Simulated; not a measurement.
Method: DFT PBE, scalar-relativistic, plane waves, PAW. Settings: cutoff 420 eV, Γ-centred meshes spaced at most about 0.3 Å⁻¹, and about 0.25 Å⁻¹ or finer for metals (2π included), Gaussian smearing. Cells run with spin keep no moment; the others have no spin polarisation.

All energies are static (0 K, no zero-point motion).

Question: Which of these relaxed structures of ScSiS₃ is the lowest in energy?
A.

```xyz
5
Lattice="4.8833 0.0000 0.0000 0.0000 4.8833 0.0000 0.0000 0.0000 4.8833" Properties=species:S:1:pos:R:3 pbc="T T T"
Sc    0.0000    0.0000    0.0000
Si    2.4417    2.4417    2.4417
S     2.4417    0.0000    0.0000
S     0.0000    2.4417    0.0000
S     0.0000    0.0000    2.4417
```

B.

```xyz
5
Lattice="4.5219 0.0000 0.0000 0.0000 4.5219 0.0000 0.0000 0.0000 4.5219" Properties=species:S:1:pos:R:3 pbc="T T T"
Sc    2.2609    2.2609    2.2609
Si    0.0000    0.0000    0.0000
S     0.0000    0.0000    2.2609
S     0.0000    2.2609    0.0000
S     2.2609    0.0000    0.0000
```

C.

```xyz
5
Lattice="5.0589 0.0000 0.0000 0.0000 5.0589 0.0000 0.0000 0.0000 4.9645" Properties=species:S:1:pos:R:3 pbc="T T T"
Sc    0.0000    0.0000    2.4823
Si    2.5294    2.5294    2.4823
S     2.5294    0.0000    2.4823
S     0.0000    2.5294    2.4823
S     0.0000    0.0000    0.0000
```

Answer: C. The next of these, B, lies 17 meV/atom higher. Forms: C P4/mmm; B cubic perovskite type, Pm-3m; A cubic perovskite type, Pm-3m. Counting S atoms around Sc and Si (those within 1.25 times the shortest such distance or 1.15 times the sum of covalent radii, 1.27 where that leaves under three; the shortest distance is added where it exceeds 1.18 times the sum of covalent radii): C has Sc 6, Si 4; B has Sc 12, Si 6; A has Sc 6, Si 12 from 3.5 Å. All come from invented guesses. The lowest form computed isn't among them: it has space group P4mm (No. 99), 21.2 Å³/atom and lies 0.37 eV/atom below the best shown.

For metals, differences of a few meV/atom aren't resolved. In Pm-3m at 18.5 Å³/atom, Pm-3m at 23.3 Å³/atom an odd number of electrons in the primitive cell allows no gap without spin; a larger cell or a magnetic state could open one. Si stands nearly free of neighbours here, and without spin polarisation the energy of such atoms comes out too high. A magnetic state wasn't ruled out in cells without spin, among them Pm-3m at 18.5 Å³/atom, Pm-3m at 23.3 Å³/atom. Cells relaxed within their symmetry can be saddle points. Some types were kept out of the candidates beforehand, so the set may lack a known form.
